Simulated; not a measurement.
A relaxation computed with an electronic-structure code, from input to last step.

```yaml
crystal:
  lattice:
    - [6.1420656958, 0.0, 0.0]
    - [0.0, 6.1420656958, 0.0]
    - [0.0, 0.0, 6.1420656958]
  atoms:
    - { symbol: "Y", position: [0.25, 0.25, 0.25] }
    - { symbol: "Y", position: [0.25, 0.75, 0.75] }
    - { symbol: "Y", position: [0.75, 0.75, 0.25] }
    - { symbol: "Y", position: [0.75, 0.25, 0.75] }
    - { symbol: S, position: [0.0, 0.5, 0.5] }
    - { symbol: S, position: [0.0, 0.5, 0.0] }
    - { symbol: S, position: [0.5, 0.0, 0.5] }
    - { symbol: S, position: [0.0, 0.0, 0.5] }
    - { symbol: S, position: [0.5, 0.0, 0.0] }
    - { symbol: S, position: [0.5, 0.5, 0.0] }
basis:
  ecutwfc: 420
kpoints:
  mp_grid: { grid: [4, 4, 4] }
hamiltonian:
  xc: pbe
scf:
  occupations: { method: gaussian, width: 0.1 }
  lower_state_search: "off"
output:
  forces: true
  stress: true
  eigenvalues: true
relax:
  adjacent_minimum: "off"
  f_tol: 0.04
  max_steps: 70
  cell: { stress_tol: 0.4 }
```

```bash
dft run input.yaml --threads 1 --pin off --max-ram 2560MiB --backend cpu --events-out ev --progress --plain --runs-dir out
```

Method: DFT PBE, scalar-relativistic, plane waves, PAW.

Of 3 frames 3 are shown, positions in Å and forces in eV/Å; the SCF threshold varies from step to step. Steps run on the plane waves of an earlier cell, with a Pulay correction in the pressure. The basis is chosen afresh for the last frame, the zero of the energies, and at times for earlier ones too; energy and pressure step there, also at an unchanged geometry.

```xyz
10
Lattice="6.1421 0.0000 0.0000 0.0000 6.1421 0.0000 0.0000 0.0000 6.1421" Properties=species:S:1:pos:R:3:forces:R:3 pbc="T T T" step=1 free_energy_over_end_meV_per_atom=107.09 pressure_GPa=11.28
Y     1.5355    1.5355    1.5355    0.0000    0.0000    0.0000
Y     1.5355    4.6065    4.6065    0.0000    0.0000    0.0000
Y     4.6065    4.6065    1.5355    0.0000    0.0000    0.0000
Y     4.6065    1.5355    4.6065    0.0000    0.0000    0.0000
S     0.0000    3.0710    3.0710    0.0000    0.0000    0.0000
S     0.0000    3.0710    0.0000    0.0000    0.0000    0.0000
S     3.0710    0.0000    3.0710    0.0000    0.0000    0.0000
S     0.0000    0.0000    3.0710    0.0000    0.0000    0.0000
S     3.0710    0.0000    0.0000    0.0000    0.0000    0.0000
S     3.0710    3.0710    0.0000    0.0000    0.0000    0.0000
10
Lattice="6.4415 0.0000 0.0000 0.0000 6.4415 0.0000 0.0000 0.0000 6.4415" Properties=species:S:1:pos:R:3:forces:R:3 pbc="T T T" step=2 free_energy_over_end_meV_per_atom=0.12 pressure_GPa=-0.39
Y     1.6104    1.6104    1.6104    0.0000    0.0000    0.0000
Y     1.6104    4.8311    4.8311    0.0000    0.0000    0.0000
Y     4.8311    4.8311    1.6104    0.0000    0.0000    0.0000
Y     4.8311    1.6104    4.8311    0.0000    0.0000    0.0000
S     0.0000    3.2207    3.2207    0.0000    0.0000    0.0000
S     0.0000    3.2207    0.0000    0.0000    0.0000    0.0000
S     3.2207    0.0000    3.2207    0.0000    0.0000    0.0000
S     0.0000    0.0000    3.2207    0.0000    0.0000    0.0000
S     3.2207    0.0000    0.0000    0.0000    0.0000    0.0000
S     3.2207    3.2207    0.0000    0.0000    0.0000    0.0000
10
Lattice="6.4415 0.0000 0.0000 0.0000 6.4415 0.0000 0.0000 0.0000 6.4415" Properties=species:S:1:pos:R:3:forces:R:3 pbc="T T T" step=3 free_energy_over_end_meV_per_atom=0.00 pressure_GPa=-0.38
Y     1.6104    1.6104    1.6104    0.0000    0.0000    0.0000
Y     1.6104    4.8311    4.8311    0.0000    0.0000    0.0000
Y     4.8311    4.8311    1.6104    0.0000    0.0000    0.0000
Y     4.8311    1.6104    4.8311    0.0000    0.0000    0.0000
S     0.0000    3.2207    3.2207    0.0000    0.0000    0.0000
S     0.0000    3.2207    0.0000    0.0000    0.0000    0.0000
S     3.2207    0.0000    3.2207    0.0000    0.0000    0.0000
S     0.0000    0.0000    3.2207    0.0000    0.0000    0.0000
S     3.2207    0.0000    0.0000    0.0000    0.0000    0.0000
S     3.2207    3.2207    0.0000    0.0000    0.0000    0.0000
```

The start puts this composition into another compound's structure type, which needn't suit it. At the end the space group is Pn-3m (tolerance 0.05 Å).

It took 26 s on 1 thread of Arm Neoverse V2, with other jobs on the host, peak memory 0.5 GiB.

The k mesh is coarse.